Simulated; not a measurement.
Molecular dynamics on a 1×1×1 supercell (4 atoms) of BeGeSb₂ (ordering on zincblende), relaxed with r2SCAN. Forces come from r2SCAN in a plane-wave code: a Langevin thermostat at fixed volume, 600 K, steps of 1.5 fs. Classical nuclei, no spin polarisation; a few dozen steps show the first response, not equilibrium. The structure comes from a prototype and may be hypothetical.

```yaml
crystal:
  lattice:
    - [2.0793524608, 1.2005147031, 6.7925499041]
    - [-2.0793524608, 1.2005147031, 6.7925499041]
    - [0.0, -2.4010294059, 6.7925499042]
  atoms:
    - { symbol: Be, position: [1.0074080888, 0.0074080888, 0.0074080888] }
    - { symbol: Ge, position: [0.4933437047, 0.4933437047, 0.4933437047] }
    - { symbol: Sb, position: [0.3646037123, 0.3646037123, 0.3646037123] }
    - { symbol: Sb, position: [0.8846444942, 0.8846444942, 0.8846444942] }
kpoints:
  mp_grid: { grid: [4, 4, 4] }
hamiltonian:
  xc: r2scan
scf:
  occupations: { method: fermi_dirac, width: 0.052 }
md:
  ensemble: nvt_langevin
  temperature: 600
  timestep: 1.5
  n_steps: 30
  initial_velocities: maxwell_boltzmann
  seed: 7305
```

Run as `dft run input.yaml --threads 4 --pin off --max-ram 3686MiB --backend cpu --events-out ev --progress --plain --runs-dir out`. Wall time 4.4 min on 4 threads of Arm Neoverse N1 (shared host), load about 0.8 per core; peak host memory 0.69 GiB.

| step | t (fs) | T (K) | free energy F from step 0 (meV/atom) | kinetic energy (meV/atom) | largest force (eV/Å) |
| --- | --- | --- | --- | --- | --- |
| 0 | 0 | 450 | 0.0 | 58.2 | 0.12 |
| 1 | 1.5 | 500 | 0.0 | 64.6 | 0.06 |
| 2 | 3 | 469 | 0.5 | 60.6 | 0.14 |
| 3 | 4.5 | 504 | 1.5 | 65.2 | 0.23 |
| 4 | 6 | 436 | 3.1 | 56.4 | 0.31 |
| 5 | 7.5 | 447 | 5.0 | 57.8 | 0.40 |
| 6 | 9 | 533 | 7.4 | 68.9 | 0.50 |
| 7 | 10.5 | 594 | 10.4 | 76.8 | 0.60 |
| 8 | 12 | 592 | 13.7 | 76.5 | 0.70 |
| 9 | 13.5 | 589 | 17.1 | 76.2 | 0.79 |
| 10 | 15 | 590 | 20.5 | 76.3 | 0.87 |
| 11 | 16.5 | 571 | 24.2 | 73.8 | 0.95 |
| 12 | 18 | 551 | 27.5 | 71.2 | 1.02 |
| 13 | 19.5 | 455 | 30.1 | 58.9 | 1.06 |
| 14 | 21 | 432 | 31.5 | 55.8 | 1.07 |
| 15 | 22.5 | 333 | 31.5 | 43.0 | 1.05 |
| 16 | 24 | 336 | 30.6 | 43.4 | 1.00 |
| 17 | 25.5 | 384 | 29.1 | 49.6 | 0.94 |
| 18 | 27 | 464 | 26.9 | 60.0 | 0.85 |
| 19 | 28.5 | 563 | 24.4 | 72.7 | 0.76 |
| 20 | 30 | 615 | 22.5 | 79.6 | 0.73 |
| 21 | 31.5 | 546 | 21.2 | 70.6 | 0.77 |
| 22 | 33 | 552 | 20.3 | 71.4 | 0.81 |
| 23 | 34.5 | 513 | 19.7 | 66.3 | 0.86 |
| 24 | 36 | 533 | 19.7 | 68.9 | 0.91 |
| 25 | 37.5 | 474 | 20.2 | 61.2 | 0.97 |
| 26 | 39 | 460 | 21.1 | 59.4 | 1.02 |
| 27 | 40.5 | 492 | 22.1 | 63.6 | 1.06 |
| 28 | 42 | 501 | 23.0 | 64.7 | 1.08 |
| 29 | 43.5 | 528 | 23.8 | 68.3 | 1.09 |
| 30 | 45 | 604 | 24.4 | 78.0 | 1.06 |

The temperature starts at 450 K, is lowest at step 15 (333 K, 22.5 fs) and ends at 604 K. The first value is 3/4 of the setting, since velocities are drawn without the motion of the centre of mass and T is counted over all atoms. By the last step the atoms have moved 0.13 Å in the root mean square, the drift of the whole cell taken out, 0.17 Å at most.

Positions (Å) and forces (eV/Å) at step 30:
```
Be   1.969   1.178   6.961    -0.465   0.417  -0.263
Ge   0.072  -0.030  10.065     0.008   0.425  -0.466
Sb  -0.180   0.048   7.347     0.668  -0.446   0.696
Sb   0.084   0.024  18.024    -0.212  -0.395   0.034
```
